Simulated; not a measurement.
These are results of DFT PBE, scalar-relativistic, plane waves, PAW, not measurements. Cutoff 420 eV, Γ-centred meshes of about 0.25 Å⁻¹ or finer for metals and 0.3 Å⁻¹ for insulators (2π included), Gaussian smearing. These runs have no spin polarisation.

A search over trial structures of NiGe gave this relaxed cell.

```cif
data_structure
_symmetry_space_group_name_H-M 'P6_3/mmc'
_symmetry_Int_Tables_number 194
_cell_length_a 3.6515
_cell_length_b 3.6515
_cell_length_c 4.9283
_cell_angle_alpha 90.000
_cell_angle_beta 90.000
_cell_angle_gamma 120.000
_cell_volume 56.91
loop_
_atom_site_label
_atom_site_type_symbol
_atom_site_symmetry_multiplicity
_atom_site_Wyckoff_symbol
_atom_site_fract_x
_atom_site_fract_y
_atom_site_fract_z
_atom_site_occupancy
Ni1 Ni 2 a 0.00000 0.00000 0.00000 1
Ge1 Ge 2 c 0.33333 0.66667 0.25000 1
```

Question: Is it a true minimum?

Answer: As far as tested, yes. The phonons on a 2×2×2 q mesh of the computed 4-atom cell show no imaginary mode. (Phonon run: 12×12×8 k mesh, Gaussian smearing of 0.10 eV.) After random moves of the atoms it relaxes back. The optical modes at Γ run from 162 to 307 cm⁻¹, and the highest mode on the mesh lies at 311 cm⁻¹. The cell is of the nickel arsenide type. Ni has 6 Ge at 2.44 Å and 2 Ni at 2.46 Å; Ge has 6 Ni at 2.44 Å. The phonon run warned that its eigensolver hadn't fully converged.

Spin polarisation was left out, though Ni can carry moments; a magnetic state may lie lower. Phonons of metals hang on the k mesh and the smearing.

Wall-clock times, where recorded: PBE cell relaxation (4 atoms), 53 s on one thread; PBE phonon run, 8.3 min on 3 threads. They ran on Arm Neoverse V1. Launch command of the longer: `dft run input.yaml --threads 3 --pin off --max-ram 7680MiB --backend cpu --events-out ev --progress --plain --runs-dir out`. The times give a sense of scale, and aren't a controlled comparison. The hosts were shared, and the program was a development build.
